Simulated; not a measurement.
## CaAlSiHO5 under strain: ²⁷Al nuclear quadrupole resonance

Cell: an entry of the Crystallography Open Database (COD), relaxed with PBE at fixed cell and then changed (xy engineering shear strain of +2 %).

```yaml
crystal:
  lattice:
    - [5.68300, 0.05683, 0.00000]
    - [0.07055, 7.05500, 0.00000]
    - [0.00000, 0.00000, 8.54200]
  atoms:
    - { symbol: Ca, position: [0.02923, 0.36294, 0.66473] }
    - { symbol: Ca, position: [0.52923, 0.13706, 0.33527] }
    - { symbol: Ca, position: [0.97077, 0.86294, 0.83527] }
    - { symbol: Ca, position: [0.47077, 0.63706, 0.16473] }
    - { symbol: Al, position: [0.74356, 0.26093, 0.99537] }
    - { symbol: Al, position: [0.24356, 0.23907, 0.00463] }
    - { symbol: Al, position: [0.25644, 0.76093, 0.50463] }
    - { symbol: Al, position: [0.75644, 0.73907, 0.49537] }
    - { symbol: Si, position: [0.51222, 0.62019, 0.81048] }
    - { symbol: Si, position: [0.01222, 0.87981, 0.18952] }
    - { symbol: Si, position: [0.48778, 0.12019, 0.68952] }
    - { symbol: Si, position: [0.98778, 0.37981, 0.31048] }
    - { symbol: H, position: [0.01974, 0.52552, 0.99328] }
    - { symbol: H, position: [0.51974, 0.97448, 0.00672] }
    - { symbol: H, position: [0.98026, 0.02552, 0.50672] }
    - { symbol: H, position: [0.48026, 0.47448, 0.49328] }
    - { symbol: O, position: [0.48948, 0.42874, 0.92946] }
    - { symbol: O, position: [0.98948, 0.07126, 0.07054] }
    - { symbol: O, position: [0.51052, 0.92874, 0.57054] }
    - { symbol: O, position: [0.01052, 0.57126, 0.42946] }
    - { symbol: O, position: [0.57387, 0.78911, 0.93336] }
    - { symbol: O, position: [0.07387, 0.71089, 0.06664] }
    - { symbol: O, position: [0.42613, 0.28911, 0.56664] }
    - { symbol: O, position: [0.92613, 0.21089, 0.43336] }
    - { symbol: O, position: [0.26575, 0.64820, 0.71114] }
    - { symbol: O, position: [0.76575, 0.85180, 0.28886] }
    - { symbol: O, position: [0.73425, 0.14820, 0.78886] }
    - { symbol: O, position: [0.23425, 0.35180, 0.21114] }
    - { symbol: O, position: [0.74333, 0.61218, 0.69328] }
    - { symbol: O, position: [0.24333, 0.88782, 0.30672] }
    - { symbol: O, position: [0.25667, 0.11218, 0.80672] }
    - { symbol: O, position: [0.75667, 0.38782, 0.19328] }
    - { symbol: O, position: [0.00471, 0.39757, 0.93493] }
    - { symbol: O, position: [0.50471, 0.10243, 0.06507] }
    - { symbol: O, position: [0.99529, 0.89757, 0.56507] }
    - { symbol: O, position: [0.49529, 0.60243, 0.43493] }
```

Sites (sets of like atoms) are named by element and the number of their first atom in this list.

Level of theory: DFT, PBE, plane waves and PAW, scalar-relativistic, 420 eV cutoff, Γ-centred 4×3×3 k-points, Fermi–Dirac smearing 0.02 eV.

²⁷Al: I = 5/2, Q = 146.6 mb (year-2017 value). Static lattice, zero field.

Q: At which frequencies do the ²⁷Al NQR lines lie?

A: For I = 5/2 and η = 0 the lines are 3|C_Q|/20 and twice that; η pulls their ratio below 2. At large η the states mix, and weaker lines appear at sums of the main ones; lines under 5 % of the strongest are left out.

| site | atoms | V_zz (10²¹ V/m²) | C_Q (MHz) | η | line frequencies (MHz) |
| --- | --- | --- | --- | --- | --- |
| Al5 | 5, 8 | 1.98 | 7.03 | 0.92 | 1.77, 1.88, 3.65 |
| Al6 | 6, 7 | 2.93 | 10.4 | 0.95 | 2.66, 2.77, 5.43 |

The run behind this (36 atoms in its input) took 2.4 min (wall time) on one thread of Arm Neoverse V1. Command: `dft run input.yaml --threads 1 --pin off --max-ram 3072MiB --backend cpu --events-out ev --progress --plain --runs-dir out`. The host was shared with other jobs. The program was a development build.
